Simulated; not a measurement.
Method: DFT PBE, scalar-relativistic, plane waves, PAW. Settings: cutoff 420 eV, Γ-centred meshes spaced at most about 0.3 Å⁻¹, and about 0.25 Å⁻¹ or finer for metals (2π included), Gaussian smearing. Spin is collinear.

Each guess is relaxed in cell and atoms at zero pressure, on a coarse mesh first where it starts far from rest and then on a converged one. The steps can't lower the symmetry of the start, but it can rise. Energies are static (0 K, no zero-point motion).

Two unrelaxed guesses for Yb2Ti:

A.

Space group I4/mcm (No. 140). a = 6.611 Å, b = 6.611 Å, c = 5.552 Å, α = 90.00°, β = 90.00°, γ = 90.00°
| atom | site | symmetry | x | y | z |
| --- | --- | --- | --- | --- | --- |
| Yb | 8h | m.2m | 0.3333 | 0.1667 | 0.0000 |
| Ti | 4a | 422 | 0.0000 | 0.0000 | 0.7500 |

B.

Space group P4/mmm (No. 123). a = 4.402 Å, b = 4.402 Å, c = 2.900 Å, α = 90.00°, β = 90.00°, γ = 90.00°
```csv
atom,site,symmetry,x,y,z
Yb,2e,mmm.,0.0000,0.5000,0.5000
Ti,1a,4/mmm,0.0000,0.0000,0.0000
```

**Question.** Where do they end, and which end is lower?

**Answer.** A ends lower, by 237 meV/atom. A: I4/mcm at 20.2 Å³/atom → I4/mcm at 28.7 Å³/atom; B: P4/mmm at 18.7 Å³/atom → P4/mmm at 30.9 Å³/atom. Counting all near atoms (those within 1.25 times the shortest distance at each site; a plus sign parts nearer from farther groups), the end of A has Yb 11, Ti 2+8 and the end of B has Yb 6+4, Ti 10. End of A. Conventional cell: a = 7.924 Å, c = 5.481 Å. Around Yb lie 4 Ti at 3.28 Å, 7 Yb at 3.40–3.74 Å and 4 Yb at 4.21 Å; Ti is surrounded by 2 Ti at 2.74 Å and 8 Yb at 3.28 Å. End of B. Conventional cell: a = 5.287 Å, c = 3.312 Å. Yb is surrounded by 4 Ti at 3.12 Å, 2 Yb at 3.31 Å and 4 Yb at 3.74 Å; Ti has 8 Yb at 3.12 Å and 2 Ti at 3.31 Å.

Ends held by symmetry can be saddle points. Neither end is the lowest form computed: that has Yb and Ti ordered on fcc sites, space group P-3m1 (No. 164) and lies 11 meV/atom below the better end. Even the lowest of the cells shown lies +0.32 eV/atom against the elements. The 4f shell of Yb is treated without a Hubbard U. Another magnetic order may lie lower. Some types were kept out of the candidates beforehand, so the set may lack a known form.
